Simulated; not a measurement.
**K2PbS2O8 — O-17 NMR of the central transition**

Cell: a COD entry, ions relaxed with PBE at fixed cell.

```cif
data_K2PbS2O8
_symmetry_space_group_name_H-M 'R-3m:H'
_symmetry_Int_Tables_number 166
_cell_length_a 5.4970
_cell_length_b 5.4970
_cell_length_c 20.8640
_cell_angle_alpha 90.000
_cell_angle_beta 90.000
_cell_angle_gamma 120.000
loop_
_atom_site_label
_atom_site_type_symbol
_atom_site_symmetry_multiplicity
_atom_site_Wyckoff_symbol
_atom_site_fract_x
_atom_site_fract_y
_atom_site_fract_z
K K 6 c 0.0000 0.0000 0.7980
Pb Pb 3 a 0.0000 0.0000 0.0000
S S 6 c 0.0000 0.0000 0.4025
O6 O 6 c 0.0000 0.0000 0.3313
O8 O 18 h 0.2966 0.1483 0.4271
```

One atom of each set is listed; the run and its k-mesh use a cell of 13 atoms with edges of 7.64, 7.64, 7.64 Å.

Level of theory: DFT, r2SCAN, plane waves and PAW, scalar-relativistic, 500 eV cutoff, Γ-centred 5×5×5 k-points, Fermi–Dirac smearing 0.02 eV.

O-17 has I = 5/2 and Q = -25.58 mb (Pyykkö 2018); at 18.8 T its Larmor frequency is ν₀ = 108.6 MHz. Only the quadrupole interaction is simulated: positions count from each site's isotropic chemical shift, and J coupling is left out, as are shift anisotropy and dipolar coupling, which fast spinning averages.

**Question.** Give C_Q, η, the quadrupolar product P_Q = |C_Q|(1 + η²/3)^½, the second-order isotropic shift and the breadth of the pattern (fast magic-angle spinning) for each O site.

**Answer.** 

```json
{"site": "O6", "first shell": "1 S at 1.49 Å; also 1 K at 2.70 Å, 3 Pb at 3.17 Å", "C_Q (MHz)": "-8.39", "η": "0.00", "P_Q (MHz)": "8.39", "δ_QIS (ppm)": "-35.8", "breadth (kHz)": "8.33"}
{"site": "O8", "first shell": "1 S at 1.50 Å; also 1 Pb at 2.63 Å, 3 K at 2.86 Å", "C_Q (MHz)": "-8.53", "η": "0.09", "P_Q (MHz)": "8.54", "δ_QIS (ppm)": "-37.2", "breadth (kHz)": "8.89"}
```

δ_QIS = −(ν_Q²/30ν₀²)[I(I+1) − 3/4](1 + η²/3) × 10⁶ ppm with ν_Q = 3|C_Q|/[2I(2I−1)]; it falls as 1/B₀² in ppm, and the breadth as 1/B₀ in kHz.

An axis of threefold or higher order runs through O6, so V_zz lies along it and η is zero. At O8 V_zz points along its bond to S (within 3°).

The largest force is 0.7 eV/Å, so the atoms aren't at the calculated equilibrium and relaxing them would move these values.

The run behind this (13 atoms in its input) needed 41 s (wall time) on one thread of Arm Neoverse V2. Launch command: `dft run input.yaml --threads 1 --pin off --max-ram 2560MiB --backend cpu --events-out ev --progress --plain --runs-dir out`. The host was shared with other jobs. The program was a development build.
